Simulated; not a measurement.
## SbO4 polymorphs, one row open

Computed with DFT PBE, scalar-relativistic, plane waves, PAW. All cells share a 420 eV cutoff and Γ-centred k meshes spaced about 0.3 Å⁻¹ or finer (0.25 for metals, 2π included). No spin polarisation.

Temperature and zero-point effects are left out. Rows are sorted by volume; energies count from the lowest form computed. Coordination counts O atoms around Sb (those within 1.25 times the shortest such distance or 1.15 times the sum of covalent radii; a plus sign parts nearer from farther groups).

```tsv
row	form	source	atoms	coordination	V (Å³/atom)	gap on mesh (eV)	ΔE (meV/atom)
1	C2/c	invented	10	Sb 4+2	13.1	0	85
2	C2/m	invented	5	Sb 4+2	14.7	0	?
3	Pnnm	invented	10	Sb 4+2	15.9	0	0
4	P-3m1	invented	5	Sb 6	18.7	0	159
5	Cmmm	invented	10	Sb 4	22.0	0	66
```

The cell of row 2:

```
Sb O
1.0
     2.74754   -2.72975    0.00000
     2.74754    2.72975    0.00000
    -0.92757    0.00000    4.89182
Sb O
1 4
Direct
  0.00000 0.00000 0.00000
  0.00000 0.50000 0.00000
  0.50000 0.00000 0.00000
  0.09931 0.09931 0.44005
  0.90069 0.90069 0.55995
```

Problem. Estimate the missing energy, and say where the row ranks.

Solution. 50 meV/atom, which puts it above row 3 and below row 5. Counting O atoms around Sb, row 2 and the lowest form (row 3) both have Sb 4+2. Row 2 holds O–O pairs (shortest 1.34 Å, as in superoxide); the lowest form (row 3) holds Sb–Sb chains (shortest 2.96 Å) and O–O pairs (shortest 1.32 Å, as in superoxide).

An observed structure of this formula, if there is one, may be missing.

The k mesh leaves some 4 meV/atom of noise in the energy of each metallic cell. Weakly bound directions are ill-defined at this level, which has no dispersion term (Pnnm, Cmmm, P-3m1), and this can change margins and order among such cells. Spin–orbit coupling, which can matter for Sb, is left out. The zero gap of Cmmm may come from the functional, which often closes small gaps, or the cell may be a true semimetal. In C2/m, P-3m1 an odd number of electrons in the primitive cell allows no gap without spin; a larger cell or a magnetic state could open one. A magnetic state wasn't ruled out in cells without spin, among them C2/m, P-3m1. Cells relaxed within their symmetry can be saddle points. Some structure types and database cells were kept out of the candidates from the start, so a known form may be missing.

Time and hardware: 11 of the runs behind this (3 unconverged or failed) lasted 21 s to 20 min of wall time each (median 1.8 min), on 1 to 3 threads of Intel Xeon Platinum 8259CL (Skylake/Cascade Lake). Of these: PBE cell relaxation (7 runs, 5 to 10 atoms), 21 s to 12 min each on one thread; PBE phonon run, 20 min on 3 threads. Launch command of the longest: `dft run input.yaml --threads 3 --pin off --max-ram 7680MiB --backend cpu --events-out ev --progress --plain --runs-dir out`. Each time covers all that its run computed. The hosts were shared, and the program was a development build.
